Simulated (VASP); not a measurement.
# SnS (Fm-3m) in VASP: further runs

One crystal, SnS, is run at these levels: r2SCAN, PBE; tasks: single point.

All numbers are computed with VASP 6.6.1; they aren't measurements. Logs are shortened: lines on timing, memory, paths and dates and some standing lists are left out, and cuts for length are marked.

### Step 1. The cell of the first run

It takes space group Fm-3m (No. 225, cubic). The conventional cell has a = 5.931 Å, b = 5.931 Å, c = 5.931 Å, α = 90.00°, β = 90.00°, γ = 90.00°. Around Sn (site symmetry m-3m) lie 6 S at 2.97 Å. S (site symmetry m-3m) is surrounded by 6 Sn at 2.97 Å.

The cell was built by a generator and needn't be a form met in nature.

### Step 2. Single point, r2SCAN (hydrostatic strain +2.1%)

File POSCAR:

```
SnS
1.0
    0.0000000000      2.9654111627      2.9654111627
    2.9654111627      0.0000000000      2.9654111627
    2.9654111627      2.9654111627      0.0000000000
Sn S
1 1
Direct
    0.0000000000      0.0000000000      0.0000000000
    0.5000000000      0.5000000000      0.5000000000
```

File INCAR.step1:

```
SYSTEM = SnS
PREC = Accurate ; ENCUT = 520
ISMEAR = -1 ; SIGMA = 0.02
LREAL = .FALSE. ; LASPH = .TRUE.
NELM = 100 ; NBANDS = 17
GGA = PE ; ALGO = Normal
EDIFF = 1E-4 ; LWAVE = .TRUE.
LCHARG = .FALSE.
```

File INCAR.step2:

```
SYSTEM = SnS
PREC = Accurate ; ENCUT = 520
EDIFF = 1E-6 ; ISMEAR = -1
SIGMA = 0.02 ; LREAL = .FALSE.
LASPH = .TRUE. ; NELM = 100
ALGO = Normal ; ISIF = 2
LWAVE = .FALSE. ; LCHARG = .TRUE.
METAGGA = R2SCAN ; LMIXTAU = .TRUE.
LELF = .TRUE. ; LVHAR = .TRUE.
NBANDS = 17 ; ISTART = 1
```

File KPOINTS:

```
Automatic mesh
0
G
  8 8 8
  0 0 0
```

Potentials or basis: VASP PAW PBE potentials, release 64 (Sn_d, S).

Started as:

```
cat potpaw_PBE.64/Sn_d/POTCAR potpaw_PBE.64/S/POTCAR > POTCAR
cp INCAR.step1 INCAR
mpirun -np 1 vasp_std > vasp.out
cp INCAR.step2 INCAR
mpirun -np 1 vasp_std > vasp.out
```

OUTCAR:

```text
SYSTEM = SnS
   PREC = Accurate
   ENCUT = 520
   EDIFF = 1E-6
   ISMEAR = -1
   LREAL = .FALSE.
   LASPH = .TRUE.
   NELM = 100
   ISIF = 2
   METAGGA = R2SCAN
   ISTART = 1

 ion  position               nearest neighbor table
   1  0.000  0.000  0.000-   2 2.97   2 2.97   2 2.97   2 2.97   2 2.97   2 2.97
   2  0.500  0.500  0.500-   1 2.97   1 2.97   1 2.97   1 2.97   1 2.97   1 2.97

  LATTYP: Found a face centered cubic cell.
 ALAT       =     5.9308223254

  Lattice vectors:

 A1 = (   0.0000000000,   2.9654111627,   2.9654111627)
 A2 = (   2.9654111627,   0.0000000000,   2.9654111627)
 A3 = (   2.9654111627,   2.9654111627,   0.0000000000)

Analysis of symmetry for initial positions (statically):
=====================================================================
 Subroutine PRICEL returns:
 Original cell was already a primitive cell.

 Routine SETGRP: Setting up the symmetry group for a
 face centered cubic supercell.

 Subroutine GETGRP returns: Found 48 space group operations
 (whereof 48 operations were pure point group operations)
 out of a pool of 48 trial point group operations.

The static configuration has the point symmetry O_h .

Analysis of symmetry for dynamics (positions and initial velocities):
=====================================================================
 Subroutine PRICEL returns:
 Original cell was already a primitive cell.

 Routine SETGRP: Setting up the symmetry group for a
 face centered cubic supercell.

 Subroutine GETGRP returns: Found 48 space group operations
 (whereof 48 operations were pure point group operations)
 out of a pool of 48 trial point group operations.

The dynamic configuration has the point symmetry O_h .

 Subroutine INISYM returns: Found 48 space group operations
 (whereof 48 operations are pure point group operations),
 and found     1 'primitive' translations

----------------------------------------------------------------------------------------

                                     Primitive cell

  volume of cell :      52.1537

  direct lattice vectors                    reciprocal lattice vectors
     0.000000000  2.965411163  2.965411163    -0.168610682  0.168610682  0.168610682
     2.965411163  0.000000000  2.965411163     0.168610682 -0.168610682  0.168610682
     2.965411163  2.965411163  0.000000000     0.168610682  0.168610682 -0.168610682

[... 80 lines left out ...]
   LASPH  =      T    aspherical Exc in radial PAW
   ENCUT  =  520.0 eV  38.22 Ry    6.18 a.u.   7.80  7.80  7.80*2*pi/ulx,y,z
   NELM   =    100;   NELMIN=  2; NELMDL=  0     # of ELM steps
   EDIFF  = 0.1E-05   stopping-criterion for ELM
   LREAL  =      F    real-space projection
   EDIFFG = 0.1E-04   stopping-criterion for IOM
   NSW    =      0    number of steps for IOM
   IBRION =     -1    ionic relax: 0-MD 1-quasi-New 2-CG
   NFREE  =      0    steps in history (QN), initial steepest desc. (CG)
   ISIF   =      2    stress and relaxation
   ISYM   =      2    0-nonsym 1-usesym 2-fastsym
   POTIM  = 0.5000    time-step for ionic-motion
   TEBEG  =    0.0;   TEEND  =   0.0 temperature during run
   PSTRESS=    0.0 pullay stress
   NELECT =      20.0000    total number of electrons
   NUPDOWN=      -1.0000    fix difference up-down
   EMIN   =  10.00;   EMAX   =-10.00  energy-range for DOS
   EFERMI =   0.00;   METHOD = LEGACY
   ISMEAR =    -1;   SIGMA  =   0.02  broadening in eV -4-tet -1-fermi 0-gaus
   EFERMI_NEDOS =   21; number of points for ismear=-14 and -15
   IALGO  =     38    algorithm
   IMIX   =      4    mixing-type and parameters
     AMIX     =   0.40;   BMIX     =  1.00
     AMIX_MAG =   1.60;   BMIX_MAG =  1.00
  volume/ion in A,a.u.               =      26.08       175.98
  Fermi-wavevector in a.u.,A,eV,Ry     =   1.189387  2.247616 19.247370  1.414642
  Thomas-Fermi vector in A             =   2.325496
   LORBIT       =      0    0 simple, 1 ext, 2 COOP (PROOUT), +10 PAW based schemes
   METAGGA = R2SCAN    functional components
   LHFCALC =     F    Hartree Fock is set to
   AEXX    =    0.0000 exact exchange contribution
   IVDW    =     0    specifies the selected vdW correction
   LEPSILON=     F    determine dielectric tensor
   LRPA    =     F    only Hartree local field effects (RPA)
 non-spin polarized calculation
  energy-cutoff  :      520.00
  volume of cell :       52.15
 maximum number of plane-waves:      1424
   NGX = 15   NGY = 15   NGZ = 15

 number of electron      20.0000005 magnetization

 Free energy of the ion-electron system (eV)
  ---------------------------------------------------
  ext. energy  EPLUGINS =         0.00000000
  ---------------------------------------------------
  free energy    TOTEN  =       -33.50203053 eV

  energy without entropy =      -33.50200821  energy(sigma->0) =      -33.50201937

 E-fermi :   6.1194     XC(G=0): -10.1190

 val. band max:        6.0165456597   @ k =   0.5000   0.0000   0.0000
 cond. band min:       6.2222242095   @ k =   0.5000   0.0000   0.0000
 fundamental gap:      0.2056785498
 Fermi energy:         6.1193849381

 k-point     1 :       0.0000    0.0000    0.0000
  band No.  band energies     occupation
      1     -16.6376      2.00000
      2     -16.6376      2.00000
      3     -16.6376      2.00000
      4     -16.6313      2.00000
      5     -16.6313      2.00000
      6      -8.4698      2.00000
[... 457 lines left out ...]
      4     -16.6267      2.00000
      5     -16.6207      2.00000
      6      -7.3327      2.00000
[... 9 lines left out ...]
     16      17.0341      0.00000
     17      17.2917      0.00000

 [... further k-points ...]

------------------------ aborting loop because EDIFF is reached ----------------------------------------

  FORCE on cell =-STRESS in cart. coord.  units (eV):
  Direction    XX          YY          ZZ          XY          YZ          ZX
  --------------------------------------------------------------------------------------
  -------------------------------------------------------------------------------------
  Total       -1.0776735     -1.0776735     -1.0776735      0.0000000     -0.0000000      0.0000000
  in kB      -33.1064824    -33.1064824    -33.1064824      0.0000000     -0.0000000      0.0000000
  external PRESSURE =     -33.1064824 kB  Pullay stress =       0.0000000 kB

 VOLUME and BASIS-vectors are now :
 -----------------------------------------------------------------------------
  energy-cutoff  :      520.00
  volume of cell :       52.15
      direct lattice vectors                 reciprocal lattice vectors
     0.000000000  2.965411163  2.965411163    -0.168610682  0.168610682  0.168610682
     2.965411163  0.000000000  2.965411163     0.168610682 -0.168610682  0.168610682
     2.965411163  2.965411163  0.000000000     0.168610682  0.168610682 -0.168610682

 POSITION                                       TOTAL-FORCE (eV/Angst)
 -----------------------------------------------------------------------------------
      0.00000      0.00000      0.00000         0.000000      0.000000      0.000000
      2.96541      2.96541      2.96541        -0.000000     -0.000000      0.000000
 -----------------------------------------------------------------------------------
    total drift:                                0.000000     -0.000000     -0.000000

  FREE ENERGIE OF THE ION-ELECTRON SYSTEM (eV)
  ---------------------------------------------------
  free  energy   TOTEN  =       -33.5020305321 eV

  energy  without entropy=      -33.5020082100  energy(sigma->0) =      -33.50201937
```

It took 68 s on 1 thread of Intel Xeon Platinum 8488C (Sapphire Rapids), shared host; peak memory 0.19 GiB.

What came out:

- Free energy: -33.5020 eV
- Pressure: -3.3 GPa
- Band gap on the k mesh: 0.21 eV, direct

Levels at points of the mesh, in eV from the valence-band top:
| k point | band 8 | band 9 | band 10 | band 11 | band 12 | band 13 |
| --- | --- | --- | --- | --- | --- | --- |
| (0.00, 0.00, 0.00) | -2.87 | -2.87 | -2.87 | 4.53 | 4.53 | 4.53 |
| (0.50, 0.00, 0.00) | -2.65 | -2.65 | 0.00 | 0.21 | 1.34 | 1.34 |
| (0.50, 0.50, 0.00) | -5.91 | -4.16 | -4.16 | 3.27 | 5.17 | 5.17 |

Caveat: the PAW data sets were made with another functional, which shifts forces and pressure a little; spin-orbit coupling is left out, which moves the levels of the heavy elements. A k mesh can miss the band edges.

### Step 3. Single point, PBE (shear_xy strain +2.9%)

File INCAR:

```
SYSTEM = SnS
PREC = Accurate ; ENCUT = 520
EDIFF = 1E-6 ; ISMEAR = -1
SIGMA = 0.02 ; LREAL = .False.
LASPH = .True. ; NELM = 100
ALGO = Fast ; ISIF = 2
LWAVE = .False. ; LCHARG = .False.
GGA = PE ; NBANDS = 17
```

File KPOINTS:

```
regular mesh
0
Gamma
  8 8 8
  0 0 0
```

File POSCAR:

```
SnS
1.0
    0.0425372305      2.9035652234      2.9035652234
    2.9035652234      0.0425372305      2.9035652234
    2.9461024539      2.9461024539      0.0000000000
Sn S
1 1
Direct
    0.0000000000      0.0000000000      0.0000000000
    0.5000000000      0.5000000000      0.5000000000
```

Potentials or basis: VASP PAW PBE potentials, release 64 (Sn_d, S).

Started as:

```
cat potpaw_PBE.64/Sn_d/POTCAR potpaw_PBE.64/S/POTCAR > POTCAR
mpirun -np 1 vasp_std > vasp.out
```

Wall time 48 s (1 thread of Intel Xeon Platinum 8488C (Sapphire Rapids), shared host); peak memory 0.22 GiB.

It converged, with:

```yaml
Free_energy: -8.7770 eV
Pressure: 1.0 GPa
Band_gap_on_the_k_mesh: 0.44 eV, indirect (least direct gap 0.60 eV)
```

Stress tensor (GPa, compression positive):
```
 1.03 -0.58  0.00
-0.58  1.03  0.00
 0.00  0.00  1.01
```

Levels at points of the mesh, in eV from the valence-band top:
```csv
k point,band 8,band 9,band 10,band 11,band 12,band 13
"(0.00, 0.00, 0.00)",-2.79,-2.68,-2.56,4.71,4.71,4.74
"(0.50, 0.00, 0.00)",-2.53,-2.47,-0.16,0.47,1.24,1.34
"(0.50, 0.50, 0.00)",-5.92,-4.20,-3.90,2.97,5.34,5.37
"(0.00, 0.00, 0.50)",-2.45,-2.38,0.00,0.60,1.41,1.51
"(0.50, 0.00, 0.50)",-5.92,-4.05,-4.05,2.95,5.19,5.35
```

Caveat: spin-orbit coupling is left out, which moves the levels of the heavy elements. A k mesh can miss the band edges.

### Step 4. Single point, PBE (hydrostatic strain +2.1%)

File INCAR:

```
SYSTEM = SnS
PREC = Accurate
ENCUT = 520
EDIFF = 1E-7
ISMEAR = -1
SIGMA = 0.02
LREAL = .False.
LASPH = .True.
NELM = 80
ALGO = Normal
ISIF = 2
LWAVE = .False.
LCHARG = .False.
GGA = PE
NBANDS = 17
```

KPOINTS is that of step 3.

File POSCAR:

```
SnS
1.0
    0.0000000000      2.9654111627      2.9654111627
    2.9654111627      0.0000000000      2.9654111627
    2.9654111627      2.9654111627      0.0000000000
Sn S
1 1
Direct
    0.0000000000      0.0000000000      0.0000000000
    0.5000000000      0.5000000000      0.5000000000
```

Started as:

```
cat potpaw_PBE.64/Sn_d/POTCAR potpaw_PBE.64/S/POTCAR > POTCAR
mpirun -np 1 vasp_std > vasp.out
```

It took 26 s on 1 thread of Intel Xeon Platinum 8488C (Sapphire Rapids), shared host; peak memory 0.18 GiB.

The run converged. Its results:

```
Free energy            : -8.7672 eV
Pressure               : -2.2 GPa
Band gap on the k mesh : 0.32 eV, direct
```

Levels at points of the mesh, in eV from the valence-band top:
```tsv
k point	band 8	band 9	band 10	band 11	band 12	band 13
(0.00, 0.00, 0.00)	-2.44	-2.44	-2.44	4.46	4.46	4.46
(0.50, 0.00, 0.00)	-2.24	-2.24	0.00	0.32	1.43	1.43
(0.50, 0.50, 0.00)	-5.45	-3.71	-3.71	3.20	5.02	5.02
```

Caveat: spin-orbit coupling is left out, which moves the levels of the heavy elements.

### Step 5. Summary

```tsv
level	cell	gap on the mesh (eV)	pressure (GPa)
r2SCAN	hydrostatic strain +2.1%	0.21	-3.3
PBE	shear_xy strain +2.9%	0.44	1.0
PBE	hydrostatic strain +2.1%	0.32	-2.2
```

Alike in all rows: task single point; potentials or basis VASP PAW PBE potentials, release 64 (Sn_d, S); no spin polarisation; k mesh 8 × 8 × 8; cutoff (eV) 520; smearing fermi-dirac 0.02 eV.

Caveats: spin-orbit coupling is left out, which moves the levels of the heavy elements; the PAW data sets were made with another functional, which shifts forces and pressure a little (some runs).

Total energies depend on the potentials used, so only differences within one code and one set of settings carry meaning.
